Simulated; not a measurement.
# ZnSiP2: a single-point run

The task is a single-point run on ZnSiP2. The structure is shown as the input types it. The cell is built on a prototype (ordering on wurtzite) and needn't be the phase found in nature.

Program: an electronic-structure code. Level of theory: density functional or hybrid calculation with the settings of its input, plane waves (as first typed). These are calculated values, not measurements.

5 further runs of the same task are left out: 1 for a known fault of the program, 4 that didn't finish.

### Step 1. The system as given

Symmetry: P3m1, No. 156, trigonal system. Conventional cell: a = 3.762 Å, b = 3.762 Å, c = 6.240 Å, α = 90.00°, β = 90.00°, γ = 120.00°. Around Zn (site symmetry 3m) lie 4 P at 2.28 to 2.42 Å. Si (site symmetry 3m) has 4 P at 2.17 to 2.37 Å as nearest neighbours. P (site symmetry 3m) has 3 Si at 2.37 Å and 1 Zn at 2.42 Å as nearest neighbours. P (site symmetry 3m) is surrounded by 1 Si at 2.17 Å and 3 Zn at 2.28 Å.

Coordinates:

```cif
data_structure
_symmetry_space_group_name_H-M 'P 1'
_symmetry_Int_Tables_number 1
_cell_length_a 3.7622
_cell_length_b 3.7622
_cell_length_c 6.2401
_cell_angle_alpha 90.000
_cell_angle_beta 90.000
_cell_angle_gamma 120.000
_cell_volume 76.49
loop_
_atom_site_label
_atom_site_type_symbol
_atom_site_fract_x
_atom_site_fract_y
_atom_site_fract_z
_atom_site_occupancy
Zn1 Zn 0.33333 0.66667 0.98367 1
Si1 Si 0.66667 0.33333 0.52281 1
P1 P 0.33333 0.66667 0.37222 1
P2 P 0.66667 0.33333 0.87130 1
```

### Step 2. The calculation

File input.yaml:

```yaml
crystal:
  lattice:
    - [3.7622121145, 0.0, 0.0]
    - [-1.8811060573, 3.2581712656, 0.0]
    - [0.0, 0.0, 6.2401024149]
  atoms:
    - { symbol: Zn, position: [0.3333333333, 0.6666666667, -0.0163299638] }
    - { symbol: Si, position: [0.6666666667, 0.3333333333, 0.5228076713] }
    - { symbol: P, position: [0.3333333333, 0.6666666667, 0.3722228803] }
    - { symbol: P, position: [0.6666666667, 0.3333333333, 0.8712994122] }
kpoints:
  mp_grid: { grid: [6, 6, 4] }
hamiltonian:
  xc: pbesol
scf:
  occupations: { method: fermi_dirac, width: 0.02 }
  n_extra_bands: 5
  max_iter: 81
output:
  forces: true
  stress: true
  eigenvalues: true
basis:
  ecutwfc: 120
```

On the command line:

```sh
$ dft run input.yaml --threads 4 --pin off --max-ram 3686MiB --backend cpu --events-out ev --progress --plain --runs-dir out
```

**Question.** How will this run end, and is anything wrong with its input?

This run ends as converged, with warnings (cutoff below recommended). Its log warns: «basis.ecutwfc = 120 eV is below the records' recommended 420 eV ...»

In the input, basis.ecutwfc is 120. The cutoff lies far under what these potentials need. The potentials' recommended cutoff is 420 eV.

To check: delete basis.ecutwfc (the default then holds).

Of two timed runs behind this (inputs of 4 atoms), the shorter took 4.1 s of wall time and the longer 9 s, on 4 threads (processor not recorded). Of these: PBEsol single point, 9 s. The program was a development build.
